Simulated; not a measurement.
# A defect in a wire: Al wire along [110], 4 atoms a period, Ni in place of one Al

What does the defect do to the conductance?

Method: DFT PBE, plane waves, PAW; relaxation of a wire's period, in the first sound run; inputs show where later runs differ.

**1. The structure**

The cell holds 4 atoms: 4 Al. Its edges and angles: a = 10.840 Å, b = 9.657 Å, c = 2.857 Å, α = 90.0°, β = 90.0°, γ = 90.0°. Vacuum lies along a and b. The structure's axis is c.

As a file:

```cif
data_structure
_symmetry_space_group_name_H-M 'P 1'
_symmetry_Int_Tables_number 1
_cell_length_a 10.8400
_cell_length_b 9.6570
_cell_length_c 2.8567
_cell_angle_alpha 90.000
_cell_angle_beta 90.000
_cell_angle_gamma 90.000
_cell_volume 299.05
loop_
_atom_site_label
_atom_site_type_symbol
_atom_site_fract_x
_atom_site_fract_y
_atom_site_fract_z
_atom_site_occupancy
Al1 Al 0.31365 0.49999 0.00000 1
Al2 Al 0.68635 0.49999 0.00000 1
Al3 Al 0.50000 0.35208 0.50000 1
Al4 Al 0.50000 0.64789 0.50000 1
```

**2. Relaxation of atoms and period**

Band widths follow the bond lengths, so the wire is relaxed first. The atoms and the third cell vector are free; the box across stays fixed as vacuum. A Fermi-Dirac smearing is set since the result may be a metal. The pressure printed is a third of the stress's trace over the whole box, vacuum included; only the stress along the axis is relaxed.

The input, input.yaml:

```yaml
crystal:
  lattice:
    - [10.84, 0.0, 0.0]
    - [0.0, 9.657, 0.0]
    - [0.0, 0.0, 2.856711396]
  atoms:
    - { symbol: Al, position: [0.313653137, 0.499985057, 0.0] }
    - { symbol: Al, position: [0.686346863, 0.499985057, 0.0] }
    - { symbol: Al, position: [0.5, 0.352076214, 0.5] }
    - { symbol: Al, position: [0.5, 0.6478939, 0.5] }
kpoints:
  mp_grid: { grid: [1, 1, 29] }
scf:
  occupations: { method: fermi_dirac, width: 0.05 }
hamiltonian:
  xc: pbe
relax:
  cell: { fix: [a, b, alpha, beta, gamma] }
  max_steps: 60
```

Command:

```
$ dft run input.yaml --threads 4 --pin off --max-ram 16384MiB --backend cpu --events-out ev --progress --plain --runs-dir out
```

Numbers of over 12 decimals in the logs are rounded to 6 here.

Log:

```text
Engine: dft, aarch64-unknown-linux-gnu
Pseudopotentials: kind: paw
Pseudopotential: Al, paw, valence charge 3, recommended cutoff 420 eV (normal), Al.paw
Functional definition: PBE
  parameter kappa = 0.804
  parameter beta = 0.066725
  exchange = pbe_x(kappa = kappa, mu = beta*pi^2/3)
  correlation = pbe_c(beta = beta)
Crystal: 4 atoms, lattice volume = 299.046 Å³
Basis set: ecut = 420 eV, 5841 PW (Γ), exchange–correlation on 150×144×40 points (8 copies of the dense FFT grid, shifted against one another)
Bands: 10, of which v1, the nominal top of the filled ones, is band 6 counted from 1 (5 counted from 0)
Symmetry: 8 space group operations
Space group: Pmmm (ITA 47), of the structure as read, at distance tolerance 6.7e-5 Å
k-points: 15 of 29
Non-local potential: Al, projectors of the file, l = 0: 2, l = 1: 2, l = 2: 1
PAW form: soft (Blöchl's): semilocal exchange-correlation on the pseudo side does not see the compensation charge
PAW one-centre angular grid: Al, 110 points (default); XC on 64 Gauss nodes
Initial density: superposition of atomic densities (neutral atoms: chi_scale 0, normalization atom), corrected by the library's trained network
Initial wavefunctions: pseudopotential atomic-orbital guess
Functional: x = pbe(κ = 0.804, μ = 0.219515), c = pbe(β = 0.066725)
SCF iter   1: F=—  HF=-2146.859476 eV  |F-HF|=—  |Δ(HF+E_count)|=         —  Δρ=1.30e-3  dr2=1.28e-2  ethr=1.77e-3  ⟨swp⟩=8.1  Hψ=1327  notcnv=0
preconditioner: auto → LDOS  [metal: Δε(μ)=0.103 eV  Ē_g=5.102 eV  σ=0.050 eV  W_gap=0.46  n_scr=20 (ndim 8)  ℏωp=7.4 eV  f_vac=0.435  D(μ)=2.29/eV (n_scr^D=10)  β→1.0]
SCF iter   2: F=—  HF=-2146.861954 eV  |F-HF|=—  |Δ(HF+E_count)|=   2.48e-3  Δρ=4.58e-4  dr2=2.00e-3  ethr=1.07e-4  ⟨swp⟩=3.2  Hψ=401  notcnv=0
SCF iter   3: F=—  HF=-2146.861908 eV  |F-HF|=—  |Δ(HF+E_count)|=   4.52e-5  Δρ=1.94e-4  dr2=4.47e-4  ethr=1.67e-5  ⟨swp⟩=2.2  Hψ=239  notcnv=0
SCF iter   4: F=—  HF=-2146.861841 eV  |F-HF|=—  |Δ(HF+E_count)|=   6.77e-5  Δρ=5.17e-5  dr2=2.58e-5  ethr=3.73e-6  ⟨swp⟩=2.6  Hψ=227  notcnv=0
SCF iter   5: F=—  HF=-2146.861822 eV  |F-HF|=—  |Δ(HF+E_count)|=   1.91e-5  Δρ=1.42e-5  dr2=1.49e-6  ethr=2.15e-7  ⟨swp⟩=2.7  Hψ=238  notcnv=0
SCF iter   6: F=-2146.861822 eV  HF=-2146.861822 eV  |F-HF|=2.99e-9  |Δ(HF+E_count)|=   3.26e-7  Δρ=1.99e-6  dr2=2.87e-8  ethr=8.33e-10  ⟨swp⟩=4.2  Hψ=711  notcnv=0
SCF 1 converged in 6 iterations: F = -2146.861822 eV  dr2 = 2.87e-8
  greatest PAW one-centre occupation: 0.499 electrons in one spin orbital (limit 2), on the Al atom at site 1 (counted from 0), in its partial waves of l = 0
relax step   1: F+E_penalty+E_count = -2146.86182184 eV  Δ(F+E_penalty+E_count) = +0.000e0 eV  max|allowed force component| = 2.504e-1 eV/Å  Δτ_max = 0.0000 Å  P = -1.414 GPa  Ω = 299.046 Å³  fix = [a, b, alpha, beta, gamma]  reactions: a -0.513, b -0.274 GPa  (6 SCF iters, dr2 threshold 1.00e-7 eV, accepted)
Crystal: 4 atoms, lattice volume = 284.454 Å³
Basis set: ecut = 420 eV, 5613 PW (Γ), exchange–correlation on 150×144×40 points (8 copies of the dense FFT grid, shifted against one another)
Initial density: handed on by an earlier stage of this run
Initial wavefunctions: those handed on with the density
iter 1 solved again at ethr=4.21e-4 eV; its pass at ethr=3.10e-3 eV (dr2=5.05e-2 eV) is discarded
SCF iter   1: F=—  HF=-2147.145600 eV  |F-HF|=—  |Δ(HF+E_count)|=         —  Δρ=2.30e-3  dr2=5.42e-2  ethr=4.21e-4  ⟨swp⟩=1.7  Hψ=1574  notcnv=0
preconditioner: auto → LDOS  [insulator: Δε(μ)=0.158 eV  Ē_g=5.349 eV  σ=0.050 eV  W_gap=0.59  n_scr=20 (ndim 8)  ℏωp=7.6 eV  f_vac=0.449  D(μ)=1.75/eV (n_scr^D=8)  ε∞_Penn≈3.0  β→1.0]
SCF iter   2: F=—  HF=-2147.138676 eV  |F-HF|=—  |Δ(HF+E_count)|=   6.92e-3  Δρ=1.62e-3  dr2=3.99e-2  ethr=4.21e-4  ⟨swp⟩=3.0  Hψ=304  notcnv=0
SCF iter   3: F=—  HF=-2147.130289 eV  |F-HF|=—  |Δ(HF+E_count)|=   8.39e-3  Δρ=3.52e-4  dr2=1.53e-3  ethr=3.33e-4  ⟨swp⟩=2.2  Hψ=270  notcnv=0
SCF iter   4: F=—  HF=-2147.129876 eV  |F-HF|=—  |Δ(HF+E_count)|=   4.13e-4  Δρ=8.10e-5  dr2=2.74e-5  ethr=1.27e-5  ⟨swp⟩=2.1  Hψ=273  notcnv=0
SCF iter   5: F=—  HF=-2147.129882 eV  |F-HF|=—  |Δ(HF+E_count)|=   5.49e-6  Δρ=1.32e-5  dr2=4.69e-7  ethr=2.28e-7  ⟨swp⟩=2.3  Hψ=227  notcnv=0
SCF iter   6: F=-2147.129883 eV  HF=-2147.129883 eV  |F-HF|=2.77e-8  |Δ(HF+E_count)|=   8.58e-7  Δρ=2.56e-6  dr2=2.49e-8  ethr=3.33e-9  ⟨swp⟩=5.1  Hψ=575  notcnv=0
SCF 2 converged in 6 iterations: F = -2147.129883 eV  dr2 = 2.49e-8
  greatest PAW one-centre occupation: 0.487 electrons in one spin orbital (limit 2), on the Al atom at site 1 (counted from 0), in its partial waves of l = 0
relax step   2: F+E_penalty+E_count = -2147.12988255 eV  Δ(F+E_penalty+E_count) = -2.681e-1 eV  max|allowed force component| = 7.413e-2 eV/Å  Δτ_max = 0.0472 Å  P = -0.736 GPa  Ω = 284.454 Å³  energy of the carried Pulay correction = +1.127e-3 eV  fix = [a, b, alpha, beta, gamma]  reactions: a +0.231, b -0.230 GPa  (6 SCF iters, dr2 threshold 4.00e-7 eV, accepted)
Crystal: 4 atoms, lattice volume = 269.865 Å³
Basis set: ecut = 420 eV, 5309 PW (Γ), exchange–correlation on 150×144×40 points (8 copies of the dense FFT grid, shifted against one another)
iter 1 solved again at ethr=4.66e-4 eV; its pass at ethr=3.10e-3 eV (dr2=5.59e-2 eV) is discarded
SCF iter   1: F=—  HF=-2147.270130 eV  |F-HF|=—  |Δ(HF+E_count)|=         —  Δρ=3.27e-3  dr2=5.73e-2  ethr=4.66e-4  ⟨swp⟩=1.4  Hψ=1593  notcnv=0
preconditioner: auto → LDOS  [insulator: Δε(μ)=0.319 eV  Ē_g=5.484 eV  σ=0.050 eV  W_gap=0.54  n_scr=20 (ndim 8)  ℏωp=7.8 eV  f_vac=0.441  D(μ)=2.71/eV (n_scr^D=16)  ε∞_Penn≈3.0  β→1.0]
SCF iter   2: F=—  HF=-2147.251611 eV  |F-HF|=—  |Δ(HF+E_count)|=   1.85e-2  Δρ=1.07e-3  dr2=6.75e-3  ethr=4.66e-4  ⟨swp⟩=2.2  Hψ=272  notcnv=0
SCF iter   3: F=—  HF=-2147.252771 eV  |F-HF|=—  |Δ(HF+E_count)|=   1.16e-3  Δρ=4.31e-4  dr2=1.37e-3  ethr=5.62e-5  ⟨swp⟩=2.1  Hψ=275  notcnv=0
SCF iter   4: F=—  HF=-2147.252858 eV  |F-HF|=—  |Δ(HF+E_count)|=   8.69e-5  Δρ=1.46e-4  dr2=1.82e-4  ethr=1.14e-5  ⟨swp⟩=2.5  Hψ=255  notcnv=0
SCF iter   5: F=—  HF=-2147.252712 eV  |F-HF|=—  |Δ(HF+E_count)|=   1.47e-4  Δρ=3.47e-5  dr2=6.92e-6  ethr=1.52e-6  ⟨swp⟩=2.5  Hψ=228  notcnv=0
SCF iter   6: F=-2147.252713 eV  HF=-2147.252713 eV  |F-HF|=6.04e-8  |Δ(HF+E_count)|=   1.44e-6  Δρ=6.12e-6  dr2=1.61e-7  ethr=3.33e-9  ⟨swp⟩=4.0  Hψ=708  notcnv=0
SCF 3 converged in 6 iterations: F = -2147.252713 eV  dr2 = 1.61e-7
  greatest PAW one-centre occupation: 0.486 electrons in one spin orbital (limit 2), on the Al atom at site 1 (counted from 0), in its partial waves of l = 0
relax step   3: F+E_penalty+E_count = -2147.25271321 eV  Δ(F+E_penalty+E_count) = -1.228e-1 eV  max|allowed force component| = 2.460e-1 eV/Å  Δτ_max = 0.0862 Å  P = -0.251 GPa  Ω = 269.865 Å³  energy of the carried Pulay correction = +2.313e-3 eV  fix = [a, b, alpha, beta, gamma]  reactions: a +0.042, b -0.655 GPa  (6 SCF iters, dr2 threshold 4.00e-7 eV, accepted)
[...]
relax step   4: F+E_penalty+E_count = -2147.05732357 eV  Δ(F+E_penalty+E_count) = +1.954e-1 eV  max|allowed force component| = 1.403e0 eV/Å  Δτ_max = 0.1948 Å  P = +1.561 GPa  Ω = 264.154 Å³  energy of the carried Pulay correction = +2.793e-3 eV  fix = [a, b, alpha, beta, gamma]  (6 SCF iters, dr2 threshold 4.00e-7 eV, rejected (line search))
[...]
relax step   5: F+E_penalty+E_count = -2147.26234602 eV  Δ(F+E_penalty+E_count) = -9.633e-3 eV  max|allowed force component| = 5.574e-2 eV/Å  Δτ_max = 0.0569 Å  P = -0.004 GPa  Ω = 269.097 Å³  energy of the carried Pulay correction = +2.377e-3 eV  fix = [a, b, alpha, beta, gamma]  reactions: a +0.036, b -0.149 GPa  (9 SCF iters, accepted)
[...]
relax step   6: F+E_penalty+E_count = -2147.26425872 eV  Δ(F+E_penalty+E_count) = -1.913e-3 eV  max|allowed force component| = 1.609e-2 eV/Å  Δτ_max = 0.0217 Å  P = -0.035 GPa  Ω = 269.773 Å³  energy of the carried Pulay correction = +2.320e-3 eV  fix = [a, b, alpha, beta, gamma]  reactions: a +0.120, b -0.221 GPa  (5 SCF iters, dr2 threshold 1.94e-7 eV, accepted)
[...]
relax step   7: F+E_penalty+E_count = -2147.26433961 eV  Δ(F+E_penalty+E_count) = -8.089e-5 eV  max|allowed force component| = 1.351e-3 eV/Å  Δτ_max = 0.0057 Å  P = -0.018 GPa  Ω = 269.883 Å³  energy of the carried Pulay correction = +2.311e-3 eV  fix = [a, b, alpha, beta, gamma]  reactions: a +0.157, b -0.205 GPa  (5 SCF iters, dr2 threshold 1.62e-8 eV, accepted)
Basis set: ecut = 420 eV, 5313 PW (Γ), exchange–correlation on 150×144×36 points (8 copies of the dense FFT grid, shifted against one another)
Initial wavefunctions: pseudopotential atomic-orbital guess (no wavefunctions were taken with the density)
iter 1 solved again at ethr=4.60e-7 eV; its pass at ethr=3.10e-3 eV (dr2=5.52e-5 eV) is discarded
SCF iter   1: F=—  HF=-2147.263317 eV  |F-HF|=—  |Δ(HF+E_count)|=         —  Δρ=2.66e-5  dr2=1.78e-7  ethr=4.60e-7  ⟨swp⟩=4.1  Hψ=1849  notcnv=0
preconditioner: auto → LDOS  [insulator: Δε(μ)=0.320 eV  Ē_g=5.510 eV  σ=0.050 eV  W_gap=0.53  n_scr=20 (ndim 8)  ℏωp=7.8 eV  f_vac=0.456  D(μ)=2.69/eV (n_scr^D=16)  ε∞_Penn≈3.0  β→1.0]
SCF iter   2: F=—  HF=-2147.263311 eV  |F-HF|=—  |Δ(HF+E_count)|=   6.03e-6  Δρ=2.10e-6  dr2=1.08e-8  ethr=1.48e-9  ⟨swp⟩=2.9  Hψ=303  notcnv=0
SCF iter   3: F=—  HF=-2147.263311 eV  |F-HF|=—  |Δ(HF+E_count)|=   5.44e-9  Δρ=3.45e-7  dr2=4.54e-10  ethr=8.97e-11  ⟨swp⟩=2.5  Hψ=257  notcnv=0
SCF iter   4: F=—  HF=-2147.263311 eV  |F-HF|=—  |Δ(HF+E_count)|=  4.55e-12  Δρ=8.90e-8  dr2=9.35e-11  ethr=1.00e-12  ⟨swp⟩=6.0  Hψ=622  notcnv=0
SCF iter   5: F=-2147.263311 eV  HF=-2147.263311 eV  |F-HF|=4.55e-12  |Δ(HF+E_count)|=  3.73e-11  Δρ=3.28e-8  dr2=7.23e-12  ethr=1.00e-12  ⟨swp⟩=4.9  Hψ=526  notcnv=0
SCF 8 converged in 5 iterations: F = -2147.263311 eV  dr2 = 7.23e-12
relax step   8: F+E_penalty+E_count = -2147.26331147 eV  Δ(F+E_penalty+E_count) = +1.028e-3 eV  max|allowed force component| = 1.459e-3 eV/Å  Δτ_max = 0.0000 Å  P = -0.025 GPa  Ω = 269.883 Å³  fix = [a, b, alpha, beta, gamma]  reactions: a +0.153, b -0.210 GPa  stress off target by 1.84e-2 GPa on what of the cell is left free  SCF on the basis re-selected at this cell (its energy is not comparable with the rows above)  (5 SCF iters)
basis re-selected at this cell: Δ(F+E_penalty+E_count) = +1.028e-3 eV, ΔP = -0.007 GPa vs the last step (what re-selecting the basis moved, of the pressure what is left beyond the Pulay correction that the steps carried, after the strain that the cell walked since its last selection, with what the two solves' SCF thresholds leave and, on support functions, any second-order correction that the steps lacked; it is no measure of the basis error at this ecutwfc). The dense FFT grid was sized anew with the basis: this SCF ran on 75×72×18 points, the steps before it on 75×72×20, so part of this shift can come from that change (see relax.cell in the input reference). [rest of the remark cut]
SCF converged after 5 iterations
Free energy (F): -2147.263311 eV
Harris-Foulkes:  -2147.263311 eV  (|F-HF|=4.55e-12)
Internal energy: -2147.242745 eV  (E = F + TS)
E sigma→0 (E₀):  -2147.253028 eV
Entropy (-TS):   -0.020566 eV (-5.142 meV/atom)
Fermi energy:    -1.178794 eV
--- Per-component energies (eV) ---
  E_band       = -57.891032
  E_kinetic    = 83.152699
  E_local      = -568.101379  (includes V_loc(G=0)·N_el)
  E_nonlocal   = 43.341987
  E_hartree    = 253.333318
  E_xc         = -153.215267
  E_vxc        = -107.998143  (∫ρ·V_xc dr)
  E_paw        = -1869.649712  (= ΣΔE_a)
  E_vpaw       = -14.952765  (= ΣTr[D̂ρ^β])
  E_aug_tail   = -0.000008  (compensation charges beyond the density's cutoff)
  E_ewald      = 63.895617
  E_smearing   = -0.020566  (= −TS)
  E_closure    = -0.000000  (closes the sum)
  Σ components = -2147.263311   (vs F -2147.263311, Δ=0.00e0)
--- Forces (eV/Å), atoms counted from 1 ---
  atom   1  Al    -0.00028619     0.00000000     0.00000000
  atom   2  Al     0.00028619     0.00000000     0.00000000
  atom   3  Al     0.00000000    -0.00145928     0.00000000
  atom   4  Al     0.00000000     0.00145928     0.00000000
  max |Σ_I F_I| component: 2.17e-19 eV/Å
--- Stress (GPa, compression-positive) ---
        0.152655       0.000000       0.000000
        0.000000      -0.210318       0.000000
        0.000000       0.000000      -0.018442
  P = ⅓ Tr σ = -0.0254 GPa (-0.254 kbar)
--- Relaxed structure (7 steps of the walk, 6 accepted, 1 SCFs on fresh bases) ---
  F+E_penalty+E_count = -2147.26331147 eV   max|allowed force component| = 1.459e-3 eV/Å   (the final SCF, on the basis selected at the relaxed cell)
  cell:  # Å, volume = 269.8832 Å³
    - [10.84, 0.0, 0.0]
    - [0.0, 9.657, 0.0]
    - [0.0, 0.0, 2.578127]
  atoms:
    - { symbol: Al, position: [0.309574, 0.499985, 0.0] }
    - { symbol: Al, position: [0.690426, 0.499985, 0.0] }
    - { symbol: Al, position: [0.5, 0.354681, 0.500000] }
    - { symbol: Al, position: [0.5, 0.645289, 0.500000] }
```

Run time: 7.7 s. Hardware: 4 threads of Arm Neoverse V1, shared host; peak memory 0.51 GiB.

Relaxation path:

```csv
step,energy less that of the first step (eV),largest force component (eV/Å),pressure (GPa),volume (Å³)
1,0.0000,0.2504,-1.41,299.05
2,-0.2681,0.0741,-0.74,284.45
3,-0.3909,0.2460,-0.25,269.86
4,-0.1955,1.4033,1.56,264.15
5,-0.4005,0.0557,0.00,269.10
6,-0.4024,0.0161,-0.03,269.77
7,-0.4025,0.0014,-0.02,269.88
8*,-0.4015,0.0015,-0.03,269.88
```

Relaxation steps marked * repeat the geometry before them on a plane-wave basis chosen anew for their cell, so energy and pressure can jump there. Relaxation step 4 was tried and not accepted.

Forces are held to the 8 operations that the run works with; a distortion that breaks them can't arise in this run.

```csv
cell as run,before,after,change
c (Å),2.857,2.578,-9.8 %
```

The atoms that moved most (Å, along periodic axes as changes of fractional coordinates times the final cell, across vacuum about the mean position):

```csv
atom,dx,dy,dz,length
Al2,0.044,0.000,0.000,0.044
Al1,-0.044,0.000,0.000,0.044
Al3,0.000,0.025,0.000,0.025
Al4,0.000,-0.025,0.000,0.025
```

The relaxed structure:

```cif
data_structure
_symmetry_space_group_name_H-M 'P 1'
_symmetry_Int_Tables_number 1
_cell_length_a 10.8400
_cell_length_b 9.6570
_cell_length_c 2.5781
_cell_angle_alpha 90.000
_cell_angle_beta 90.000
_cell_angle_gamma 90.000
_cell_volume 269.88
loop_
_atom_site_label
_atom_site_type_symbol
_atom_site_fract_x
_atom_site_fract_y
_atom_site_fract_z
_atom_site_occupancy
Al1 Al 0.30957 0.49999 0.00000 1
Al2 Al 0.69043 0.49999 0.00000 1
Al3 Al 0.50000 0.35468 0.50000 1
Al4 Al 0.50000 0.64529 0.50000 1
```

Numbers from this step:

```
energy at zero smearing    : -2147.2530 eV
cell length along the wire : 2.578 Å
```

The cell's length comes to 2.578 Å with spin left out.

(Part 1 of 3 ends here.)

[Logs are printed without paths, hosts, clocks, repeated set-up lines and the standing remarks that a program may print on its own settings, such as how far it seeks lower states.]

[Hosts, paths, dates, database ids (printed as entryN), source tags and the programs' standing remarks are cut or masked in the printed files.]
